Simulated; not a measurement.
# TaS2: a short molecular-dynamics run

What does TaS2 do over 30 steps of 1 fs under a Nosé-Hoover thermostat at 300 K? The cell is an element-swapped structure of 6 atoms, taken as it stands, without a relaxation.

Method: DFT PBE, plane waves, PAW, scalar-relativistic, no spin polarisation.

**1. The system as given**

The cell holds 6 atoms (S4Ta2): a = 3.299 Å, b = 3.299 Å, c = 12.223 Å, α = 90.00°, β = 90.00°, γ = 120.00°.

As a file:

```
Ta S
1.0
     3.29863    0.00000    0.00000
    -1.64931    2.85670    0.00000
     0.00000    0.00000   12.22319
Ta S
2 4
Direct
  0.00000 0.00000 0.25000
  0.00000 0.00000 0.75000
  0.33330 0.66670 0.11800
  0.66660 0.33330 0.61800
  0.33330 0.66670 0.38200
  0.66670 0.33340 0.88200
```

**2. The run**

The input, input.yaml:

```yaml
crystal:
  lattice:
    - [3.29862734, 7.7e-07, 0.0]
    - [-1.649313, 2.85669546, 0.0]
    - [0.0, 0.0, 12.223189]
  atoms:
    - { symbol: Ta, position: [0.0, 0.0, 0.25] }
    - { symbol: Ta, position: [0.0, 0.0, 0.75] }
    - { symbol: S, position: [0.3333, 0.6667, 0.118] }
    - { symbol: S, position: [0.6666, 0.3333, 0.618] }
    - { symbol: S, position: [0.3333, 0.6667, 0.382] }
    - { symbol: S, position: [0.6667, 0.3334, 0.882] }
kpoints:
  mp_grid: { grid: [5, 5, 2] }
magnetization:
  spin_polarized: false
scf:
  occupations: { method: cold, width: 0.15 }
hamiltonian:
  pseudopotentials: { kind: paw }
  xc: pbe
basis:
  ecutwfc: 420
md:
  timestep: 1.0
  n_steps: 30
  ensemble: nvt_nose_hoover
  temperature: 300.0
  initial_velocities: maxwell_boltzmann
  seed: 780689
```

Started as:

```sh
> dft run input.yaml --threads 2 --pin off --max-ram 2560MiB --backend cpu --events-out ev --progress --plain --runs-dir out
```

The log of the run, shortened:

```text
Warning: md: disabling space-group detection — thermal motion breaks the input geometry's symmetry, so no spatial operation reduces the k-mesh or symmetrises the density; time reversal is kept, so that k and −k are solved as one point where they differ and the mesh holds both, and exact [...]
Warning: RAYON_NUM_THREADS=2 ignored (pool sized by the plan → 2); use --threads N
[...]
Pseudopotentials: kind: paw
Pseudopotential: Ta, paw, valence charge 13, recommended cutoff 420 eV (normal), Ta.paw
Pseudopotential: S, paw, valence charge 6, recommended cutoff 420 eV (normal), S.paw
Functional definition: PBE
[...]
Crystal: 6 atoms, lattice volume = 115.181 Å³
Basis set: ecut = 420 eV, 2309 PW (Γ), exchange–correlation on 48×48×180 points (8 copies of the dense FFT grid, shifted against one another)
Bands: 31, of which v1, the nominal top of the filled ones, is band 25 counted from 1 (24 counted from 0)
Symmetry: 1 space group operations
k-points: 26 of 50 (time reversal used)
[...]
SCF iter   1: F=—  HF=-23479.001651 eV  |F-HF|=—  |Δ(HF+E_count)|=         —  Δρ=3.50e-3  dr2=5.64e-3  ethr=1.77e-3  ⟨swp⟩=5.2  Hψ=3548  notcnv=0
[...]
md step     0: t =     0.00 fs  T =   300.0 K  F+E_penalty+E_count = -23479.01069291 eV  E_kin = 0.193890 eV  conserved = -23478.81680291 eV  (7 SCF iters)
[...]
md step     7: t =     7.00 fs  T =   265.2 K  F+E_penalty+E_count = -23478.98816509 eV  E_kin = 0.171403 eV  conserved = -23478.81679446 eV  (3 SCF iters)
[...]
md step    21: t =    21.00 fs  T =   177.9 K  F+E_penalty+E_count = -23478.93103595 eV  E_kin = 0.114974 eV  conserved = -23478.81679239 eV  (3 SCF iters)
[...]
md step    28: t =    28.00 fs  T =   136.5 K  F+E_penalty+E_count = -23478.90348450 eV  E_kin = 0.088236 eV  conserved = -23478.81675925 eV  (3 SCF iters)
md step    29: t =    29.00 fs  T =   133.2 K  F+E_penalty+E_count = -23478.90122428 eV  E_kin = 0.086115 eV  conserved = -23478.81675448 eV  (2 SCF iters)
[...]
md step    30: t =    30.00 fs  T =   131.0 K  F+E_penalty+E_count = -23478.89962661 eV  E_kin = 0.084664 eV  conserved = -23478.81675015 eV  (6 SCF iters)
SCF converged after 6 iterations
Stability not checked: this state was not tested for a lower state beside it, because cold or Methfessel-Paxton smearing, or corrected tetrahedra, fill the levels in a way that the test cannot read (fill_not_monotonic; see scf.lower_state_search)
Free energy (F): -23478.899627 eV
[...]
E sigma→0 (E₀):  -23478.903161 eV
Entropy (-TS):   0.010603 eV (1.767 meV/atom)
Fermi energy:    9.837362 eV
Step filling:    the computed levels leave a gap of 0.0607 eV = 0.4 smearing widths at the electron count; against every level under it full and every level over it empty, smearing changes F+E_penalty+E_count by +4.837 meV and its σ→0 estimate by +1.303 meV
[...]
--- Forces (eV/Å), atoms counted from 1 ---
  atom   1  Ta     0.30592526     1.81896625    -0.65673733
  atom   2  Ta    -0.57309876     0.79515147    -0.51452164
  atom   3  S     -0.63179945    -0.62517095    -0.14010847
  atom   4  S      0.29379479    -0.14710605     0.01228538
  atom   5  S      0.31244435    -1.19069616     0.80337891
  atom   6  S      0.29273412    -0.65114419     0.49570270
[...]
--- MD trajectory: 30 steps, t = 0.0 → 30.0 fs ---
  final state: T = 131.0 K   F+E_penalty+E_count = -23478.89962661 eV   E_kin = 0.084664 eV
  conserved energy: peak-to-peak 5.275e-5 eV (8.792e-6 eV/atom) over 30.0 fs
```

It took 66 s on 2 threads of Arm Neoverse V2, shared host; peak memory 0.42 GiB.

**3. Frames and traces**

One step in 3; energies are changes from step 0; msd is the mean square displacement from the start, the centre of mass held:

```tsv
time (fs)	T (K)	potential energy change (meV/atom)	conserved energy change (meV/atom)	msd S (Å²)	msd Ta (Å²)
0.0	300	0.0	0.00	0.000	0.000
3.0	286	1.5	0.00	0.000	0.000
6.0	270	3.2	0.00	0.001	0.000
9.0	254	4.9	0.00	0.002	0.000
12.0	238	6.7	0.00	0.003	0.000
15.0	219	8.8	0.00	0.004	0.000
18.0	199	11.0	0.00	0.006	0.001
21.0	178	13.3	0.00	0.007	0.001
24.0	157	15.5	0.00	0.009	0.001
27.0	141	17.4	0.01	0.010	0.001
30.0	131	18.5	0.01	0.012	0.001
```

time (fs), T (K) and a bar:
```
      0.0        300 ##############################
      1.0        295 #############################
      3.0        286 ###########################
      4.0        281 ###########################
      5.0        276 ##########################
      7.0        265 ########################
      8.0        260 #######################
      9.0        254 ######################
     10.0        249 #####################
     12.0        238 ###################
     13.0        232 ##################
     14.0        226 #################
     16.0        213 ##############
     17.0        206 #############
     18.0        199 ############
     20.0        185 ##########
     21.0        178 ########
     22.0        171 #######
     23.0        164 ######
     25.0        151 ####
     26.0        146 ###
     27.0        141 ##
     29.0        133 
     30.0        131
```

**4. Frames from the trajectory**

Extended XYZ, with forces in eV/Å:

```xyz
6
Lattice="3.299 0.000 0.000 -1.649 2.857 0.000 0.000 0.000 12.223" Properties=species:S:1:pos:R:3:forces:R:3 pbc="T T T" time_fs=4.0 T=281 dE=0.0124
Ta    0.001   -0.008    3.058    0.063    0.344   -0.159
Ta   -0.001    0.000    9.169   -0.105    0.142   -0.121
S     0.017    1.911    1.437   -0.097   -0.124    0.883
S     1.641    0.955    7.547    0.053   -0.035    0.920
S    -0.005    1.928    4.663    0.033   -0.220   -0.722
S     1.642    0.967   10.780    0.054   -0.108   -0.800
6
Lattice="3.299 0.000 0.000 -1.649 2.857 0.000 0.000 0.000 12.223" Properties=species:S:1:pos:R:3:forces:R:3 pbc="T T T" time_fs=8.0 T=260 dE=0.0260
Ta    0.002   -0.016    3.059    0.118    0.685   -0.319
Ta   -0.001   -0.001    9.171   -0.205    0.281   -0.239
S     0.034    1.917    1.435   -0.195   -0.246    0.872
S     1.633    0.959    7.544    0.103   -0.067    0.954
S    -0.010    1.950    4.654    0.072   -0.438   -0.550
S     1.634    0.982   10.775    0.106   -0.215   -0.718
6
Lattice="3.299 0.000 0.000 -1.649 2.857 0.000 0.000 0.000 12.223" Properties=species:S:1:pos:R:3:forces:R:3 pbc="T T T" time_fs=11.0 T=243 dE=0.0367
Ta    0.003   -0.022    3.060    0.154    0.932   -0.435
Ta   -0.002   -0.001    9.172   -0.277    0.382   -0.322
S     0.046    1.921    1.437   -0.267   -0.334    0.815
S     1.628    0.961    7.545    0.139   -0.089    0.932
S    -0.014    1.965    4.645    0.107   -0.597   -0.376
S     1.629    0.992   10.769    0.145   -0.295   -0.614
6
Lattice="3.299 0.000 0.000 -1.649 2.857 0.000 0.000 0.000 12.223" Properties=species:S:1:pos:R:3:forces:R:3 pbc="T T T" time_fs=15.0 T=219 dE=0.0525
Ta    0.005   -0.028    3.061    0.196    1.237   -0.572
Ta   -0.003    0.000    9.173   -0.369    0.512   -0.420
S     0.061    1.924    1.443   -0.362   -0.441    0.681
S     1.621    0.963    7.550    0.185   -0.115    0.841
S    -0.018    1.983    4.632    0.158   -0.793   -0.104
S     1.623    1.004   10.758    0.193   -0.399   -0.426
6
Lattice="3.299 0.000 0.000 -1.649 2.857 0.000 0.000 0.000 12.223" Properties=species:S:1:pos:R:3:forces:R:3 pbc="T T T" time_fs=19.0 T=192 dE=0.0703
Ta    0.006   -0.034    3.062    0.230    1.495   -0.674
Ta   -0.004    0.001    9.174   -0.452    0.630   -0.495
S     0.074    1.926    1.451   -0.451   -0.531    0.493
S     1.615    0.965    7.559    0.226   -0.136    0.684
S    -0.021    1.997    4.619    0.211   -0.962    0.187
S     1.617    1.015   10.746    0.235   -0.496   -0.195
6
Lattice="3.299 0.000 0.000 -1.649 2.857 0.000 0.000 0.000 12.223" Properties=species:S:1:pos:R:3:forces:R:3 pbc="T T T" time_fs=22.0 T=171 dE=0.0843
Ta    0.008   -0.037    3.062    0.253    1.647   -0.717
Ta   -0.005    0.001    9.175   -0.503    0.704   -0.530
S     0.082    1.925    1.460   -0.512   -0.582    0.328
S     1.612    0.966    7.568    0.253   -0.147    0.529
S    -0.023    2.005    4.609    0.249   -1.063    0.395
S     1.614    1.021   10.735    0.261   -0.559   -0.005
6
Lattice="3.299 0.000 0.000 -1.649 2.857 0.000 0.000 0.000 12.223" Properties=species:S:1:pos:R:3:forces:R:3 pbc="T T T" time_fs=26.0 T=146 dE=0.1010
Ta    0.010   -0.041    3.061    0.280    1.781   -0.721
Ta   -0.008    0.003    9.175   -0.553    0.773   -0.545
S     0.091    1.922    1.472   -0.582   -0.623    0.092
S     1.608    0.967    7.582    0.280   -0.153    0.284
S    -0.024    2.010    4.598    0.289   -1.155    0.635
S     1.611    1.027   10.722    0.285   -0.622    0.254
6
Lattice="3.299 0.000 0.000 -1.649 2.857 0.000 0.000 0.000 12.223" Properties=species:S:1:pos:R:3:forces:R:3 pbc="T T T" time_fs=30.0 T=131 dE=0.1111
Ta    0.012   -0.043    3.060    0.306    1.819   -0.657
Ta   -0.010    0.006    9.175   -0.573    0.795   -0.515
S     0.098    1.915    1.485   -0.632   -0.625   -0.140
S     1.606    0.967    7.598    0.294   -0.147    0.012
S    -0.024    2.010    4.589    0.312   -1.191    0.803
S     1.609    1.030   10.710    0.293   -0.651    0.496
```

**5. What came out**

| quantity | value |
| --- | --- |
| length | 30 steps of 1 fs |
| temperature, first and last step | 300 and 131 K |
| temperature, second half | mean 170 K, from 131 to 219 K |
| potential energy, second half | +14 meV/atom from the start |
| largest change of the conserved energy | 0.01 meV/atom |
| mean square displacement, second half | S 0.008, Ta 0.001 Å² |

Against a set 300 K the second half averages 170 K, going from 219 to 131 K over that half; 14 meV/atom has gone into potential energy, and a thermostat that acts over some 100 fs has not made it up in 30 fs. The conserved energy strays from its start by at most 0.01 meV/atom, under 0.1 % of the mean kinetic energy, which is good for a step of 1 fs. The farthest move is 0.13 Å, against a mean nearest distance of 2.5 Å at the start: no atom has changed site so far. Averages from a run of 30 fs with 6 atoms are rough.
